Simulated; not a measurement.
B₂SbN, ordered on the zincblende lattice (R3m) with 4 atoms a cell: a relaxation of cell and atoms (PBE). The starting cell was estimated from covalent radii.

Input file:
```yaml
crystal:
  lattice:
    - [1.5060687684, 0.8695292088, 4.9188]
    - [-1.5060687684, 0.8695292088, 4.9188]
    - [0.0, -1.7390584177, 4.9188]
  atoms:
    - { symbol: "N", position: [0.0, 0.0, 0.0] }
    - { symbol: Sb, position: [0.5, 0.5, 0.5] }
    - { symbol: B, position: [0.625, 0.625, 0.625] }
    - { symbol: B, position: [0.125, 0.125, 0.125] }
kpoints:
  mp_grid: { grid: [10, 10, 10] }
hamiltonian:
  xc: pbe
scf:
  occupations: { method: fermi_dirac, width: 0.02 }
relax:
  f_tol: 0.005
  cell: {}
```

Run as `dft run input.yaml --threads 2 --pin off --max-ram 2211MiB --backend cpu --events-out ev --progress --plain --runs-dir out`. It took 24 s on 2 threads of Intel(R) Xeon(R) 6975P-C (Granite Rapids), on a shared host, load about 0.4 per core; peak host memory 0.49 GiB.

Main lines of the log:
```
Functional definition: PBE
Crystal: 4 atoms, lattice volume = 38.649 Å³
Basis set: ecut = 420 eV, 707 PW (Γ), FFT grids on a1−a3, a2−a3, a3
Bands: 17, of which v1, the nominal top of the filled ones, is band 13 counted from 1 (12 counted from 0)
Symmetry: 6 space group operations
Space group: R3m (ITA 160)
k-points: 116 of 1000 (time reversal used)
SCF iter   1: HF=-7172.151269 eV  Δρ=1.05e-2  dr2=5.29e-2
preconditioner: auto → none  [σ=0.020 eV  ℏωp=23.9 eV]
SCF iter   2: HF=-7172.136342 eV  Δρ=3.73e-3  dr2=3.68e-3
SCF iter   3: HF=-7172.136046 eV  Δρ=8.95e-4  dr2=4.32e-4
SCF iter   4: HF=-7172.136016 eV  Δρ=4.41e-4  dr2=4.68e-5
SCF iter   5: HF=-7172.136040 eV  Δρ=1.30e-4  dr2=2.69e-6
SCF iter   6: HF=-7172.136043 eV  Δρ=1.88e-5  dr2=6.17e-8
SCF 1 converged in 6 iterations: F = -7172.136043 eV  dr2 = 6.17e-8
relax step 1: F+E_penalty+E_count = -7172.13604280 eV  max|allowed force component| = 1.151e1 eV/Å  Δτ_max = 0.0000 Å  P = +85.529 GPa  Ω = 38.649 Å³
SCF 2 converged in 8 iterations: F = -7175.975142 eV  dr2 = 1.74e-7
relax step 2: F+E_penalty+E_count = -7175.97514178 eV  max|allowed force component| = 5.111e0 eV/Å  Δτ_max = 0.1818 Å  P = +27.204 GPa  Ω = 43.360 Å³
SCF 3 converged in 8 iterations: F = -7176.958562 eV  dr2 = 8.11e-8
relax step 3: F+E_penalty+E_count = -7176.95856191 eV  max|allowed force component| = 2.040e0 eV/Å  Δτ_max = 0.1324 Å  P = +7.606 GPa  Ω = 46.197 Å³
SCF 4 converged in 6 iterations: F = -7177.048865 eV  dr2 = 3.18e-8
relax step 4: F+E_penalty+E_count = -7177.04886451 eV  max|allowed force component| = 1.405e0 eV/Å  Δτ_max = 0.0163 Å  P = +2.951 GPa  Ω = 47.711 Å³
SCF 5 converged in 7 iterations: F = -7177.104942 eV  dr2 = 1.07e-7
relax step 5: F+E_penalty+E_count = -7177.10494183 eV  max|allowed force component| = 6.497e-1 eV/Å  Δτ_max = 0.0739 Å  P = +1.592 GPa  Ω = 47.931 Å³
SCF 6 converged in 6 iterations: F = -7177.114454 eV  dr2 = 1.90e-7
relax step 6: F+E_penalty+E_count = -7177.11445431 eV  max|allowed force component| = 9.257e-2 eV/Å  Δτ_max = 0.0177 Å  P = -0.349 GPa  Ω = 48.540 Å³
SCF 7 converged in 5 iterations: F = -7177.115691 eV  dr2 = 1.32e-7
relax step 7: F+E_penalty+E_count = -7177.11569109 eV  max|allowed force component| = 1.547e-2 eV/Å  Δτ_max = 0.0051 Å  P = +0.172 GPa  Ω = 48.441 Å³
SCF 8 converged in 5 iterations: F = -7177.115605 eV  dr2 = 3.13e-8
relax step 8: F+E_penalty+E_count = -7177.11560506 eV  max|allowed force component| = 1.181e-2 eV/Å  Δτ_max = 0.0008 Å  P = -0.047 GPa  Ω = 48.498 Å³
SCF 9 converged in 5 iterations: F = -7177.115625 eV  dr2 = 1.22e-9
relax step 9: F+E_penalty+E_count = -7177.11562486 eV  max|allowed force component| = 4.195e-3 eV/Å  Δτ_max = 0.0005 Å  P = -0.010 GPa  Ω = 48.490 Å³
SCF 10 converged in 8 iterations: F = -7177.169888 eV  dr2 = 8.64e-12
relax step 10: F+E_penalty+E_count = -7177.16988828 eV  max|allowed force component| = 1.811e-2 eV/Å  Δτ_max = 0.0000 Å  P = +1.201 GPa  Ω = 48.490 Å³  (SCF on a basis re-selected at this cell)
SCF 11 converged in 6 iterations: F = -7177.170851 eV  dr2 = 8.00e-8
relax step 11: F+E_penalty+E_count = -7177.17085128 eV  max|allowed force component| = 1.699e-2 eV/Å  Δτ_max = 0.0031 Å  P = +0.154 GPa  Ω = 48.905 Å³
SCF 12 converged in 5 iterations: F = -7177.170777 eV  dr2 = 5.00e-8
relax step 12: F+E_penalty+E_count = -7177.17077720 eV  max|allowed force component| = 3.708e-3 eV/Å  Δτ_max = 0.0004 Å  P = -0.007 GPa  Ω = 48.965 Å³
SCF 13 converged in 6 iterations: F = -7177.171623 eV  dr2 = 1.18e-12
relax step 13: F+E_penalty+E_count = -7177.17162308 eV  max|allowed force component| = 3.637e-3 eV/Å  Δτ_max = 0.0000 Å  P = -0.003 GPa  Ω = 48.965 Å³  (SCF on a basis re-selected at this cell)
SCF converged after 6 iterations
Free energy (F): -7177.171623 eV
Internal energy: -7177.170664 eV  (E = F + TS)
E sigma→0 (E₀):  -7177.171143 eV
Entropy (-TS):   -0.000959 eV (-0.240 meV/atom)
Fermi energy:    11.565103 eV
--- Forces (eV/Å), atoms counted from 1 ---
  atom   1  N       0.00000      0.00000      0.00119
  atom   2  Sb      0.00000      0.00000    -0.00364
  atom   3  B       0.00000      0.00000      0.00214
  atom   4  B       0.00000      0.00000      0.00030
--- Stress (GPa, compression-positive) ---
        0.006287       0.000000       0.000000
        0.000000       0.006287       0.000000
        0.000000       0.000000      -0.022482
  P = ⅓ Tr σ = -0.0033 GPa (-0.033 kbar)
--- Relaxed structure (11 steps of the walk, 11 accepted, 2 SCFs on fresh bases) ---
  F+E_penalty+E_count = -7177.17162308 eV   max|allowed force component| = 3.637e-3 eV/Å
  cell:  # Å, volume = 48.9648 Å³
    - [1.624795, 0.938076, 5.354222]
    - [-1.624795, 0.938076, 5.354222]
    - [0.000000, -1.876152, 5.354222]
  atoms:
    - { symbol: N, position: [0.005788, 0.005788, 0.005788] }
    - { symbol: Sb, position: [0.500711, 0.500711, 0.500711] }
    - { symbol: B, position: [0.642331, 0.642331, 0.642331] }
    - { symbol: B, position: [0.101170, 0.101170, 0.101170] }
```

The walk took 11 steps and changed the volume by +26.7 %. The last SCF, on a fresh basis, lies 1259 meV an atom below the first. Final cell: it is trigonal, R3m (No. 160); conventional cell a = 3.250 Å, c = 16.063 Å, 12.24 Å³ an atom. N has 4 B at 1.53–1.94 Å; Sb has 4 B at 2.16–2.27 Å and 6 Sb at 3.25 Å; B has 3 N at 1.94 Å and 1 Sb at 2.27 Å; B has 1 N at 1.53 Å and 3 Sb at 2.16 Å.

Simulation only: spin-unpolarised, and no claim that this is the phase found in nature.

Where bands overlap the cell is a metal at that level, and these k meshes limit energies, forces and stress. Overlaps of a few tenths of an eV in semilocal functionals can be an artefact that a hybrid or GW lifts.
